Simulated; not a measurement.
**Calculated with an electronic-structure code: KSbO2, settings compared**

Input:

```yaml
crystal:
  lattice:
    - [3.927004, 4.736464, 0.0]
    - [3.927004, -4.736464, 0.0]
    - [2.856429, 0.0, -4.589045]
  atoms:
    - { symbol: K, position: [0.64782, 0.35218, 0.75] }
    - { symbol: K, position: [0.35218, 0.64782, 0.25] }
    - { symbol: Sb, position: [0.08025, 0.91975, 0.75] }
    - { symbol: Sb, position: [0.91975, 0.08025, 0.25] }
    - { symbol: O, position: [0.7868, 0.8742, 0.7015] }
    - { symbol: O, position: [0.1258, 0.2132, 0.7985] }
    - { symbol: O, position: [0.2132, 0.1258, 0.2985] }
    - { symbol: O, position: [0.8742, 0.7868, 0.2015] }
  symmetry: { tolerance: 0.0003 }
kpoints:
  mp_grid: { grid: [4, 4, 4], shift: [0, 0, 0] }
magnetization:
  spin_polarized: false
scf:
  occupations: { method: fermi_dirac, width: 0.0701 }
hamiltonian:
  pseudopotentials: { kind: paw }
  xc: pbe
basis:
  ecutwfc: 420
output:
  forces: true
  stress: true
  eigenvalues: true
```

Run with:

```bash
dft run input.yaml --threads 1 --pin off --max-ram 2560MiB --backend cpu --events-out ev --progress --plain --runs-dir out
```

Origin of the cell: a known structure type with other elements, at an estimated volume, so it need not be a known compound.

Output of this run (shortened):

```
SCF iter   1: F=—  HF=-18315.576354 eV  Δρ=1.87e-3  dr2=3.56e-3
SCF iter   2: F=—  HF=-18315.578128 eV  Δρ=9.61e-4  dr2=1.05e-3
SCF iter   3: F=—  HF=-18315.579248 eV  Δρ=5.22e-4  dr2=4.05e-4
SCF iter   4: F=—  HF=-18315.579327 eV  Δρ=1.13e-4  dr2=2.77e-5
SCF iter   5: F=—  HF=-18315.579338 eV  Δρ=3.93e-5  dr2=3.80e-6
SCF iter   6: F=—  HF=-18315.579344 eV  Δρ=1.36e-5  dr2=4.40e-7
SCF iter   7: F=-18315.579344 eV  HF=-18315.579344 eV  Δρ=2.95e-6  dr2=2.13e-8
SCF 1 converged in 7 iterations: F = -18315.579344 eV  dr2 = 2.13e-8
SCF converged after 7 iterations
Free energy (F): -18315.579344 eV
Harris-Foulkes:  -18315.579344 eV  (|F-HF|=2.77e-8)
Internal energy: -18315.579344 eV  (E = F + TS)
E sigma→0 (E₀):  -18315.579344 eV
Entropy (-TS):   -0.000000 eV (-0.000 meV/atom)
Fermi energy:    6.881817 eV
--- Per-component energies (eV) ---
  E_band       = -695.373581
  E_kinetic    = 1634.838579
  E_local      = -7745.648180  (includes V_loc(G=0)·N_el)
  E_nonlocal   = 951.736888
  E_hartree    = 3285.342961
  E_xc         = -845.775532
  E_vxc        = -903.448586  (∫ρ·V_xc dr)
  E_paw        = -11355.429153  (= ΣΔE_a)
  E_vpaw       = -1203.554281  (= ΣTr[D̂ρ^β])
  E_aug_tail   = 0.009726  (compensation charges beyond the density's cutoff)
  E_ewald      = -4240.654633
  E_smearing   = -0.000000  (= −TS)
  Σ components = -18315.579344   (vs F -18315.579344, Δ=0.00e0)
--- Forces (eV/Å), atoms counted from 1 ---
  atom   1  K      0.000000    -0.156178    -0.000000
  atom   2  K     -0.000000     0.156178     0.000000
  atom   3  Sb     0.000000     3.640055    -0.000000
  atom   4  Sb     0.000000    -3.640055     0.000000
  atom   5  O     -1.902165    -1.264452    -1.038519
  atom   6  O      1.902165    -1.264452     1.038519
  atom   7  O      1.902165     1.264452     1.038519
  atom   8  O     -1.902165     1.264452    -1.038519
  max |Σ_I F_I| component: 2.22e-16 eV/Å
--- Stress (GPa, compression-positive) ---
        9.167051      -0.000000      -2.505663
       -0.000000       6.008662       0.000000
       -2.505663       0.000000       8.027776
  P = ⅓ Tr σ = 7.7345 GPa (77.345 kbar)
```

The same input was run again with these changes:

1. `kpoints.mp_grid.grid` [4, 4, 4] → [5, 5, 5]; `basis.ecutwfc` 420 → "250 eV"
2. `kpoints.mp_grid.grid` [4, 4, 4] → [3, 3, 3]
3. `scf.occupations.method` fermi_dirac → cold; `scf.occupations.width` 0.0701 → 0.2
4. `hamiltonian.hubbard` default → { sites: [{ species: K, l: p, u_eff: -5.0 }] }; `scf.max_iter` default → 50

```tsv
run	end	SCF iterations	P (GPa)	max force component (eV/Å)	moment (μB)	ΔE(σ→0) (meV/atom)
base	converged	7	7.73	3.640	–	0
1	converged	8	8.90	4.342	–	1204.28
2	converged	7	7.74	3.641	–	-0.12
3	converged	7	7.73	3.640	–	0.00
4	converged	10	6.99	3.576	–	–
```

Energies are compared only where functional, datasets, charge and starting cell are the same.

Not properties of the system: run 1 (too coarse or loose: `basis.ecutwfc` = "250 eV"), run 4 (a negative U).

Caveats of the base run: no spin-orbit coupling, though heavy elements are present.

Run 1: the cutoff lies below the datasets' advice.
Run 3: wide smearing.

The base run took 10 s on 1 thread of Arm Neoverse V2, on a shared host, peak memory 0.46 GiB, from the program's own first density.
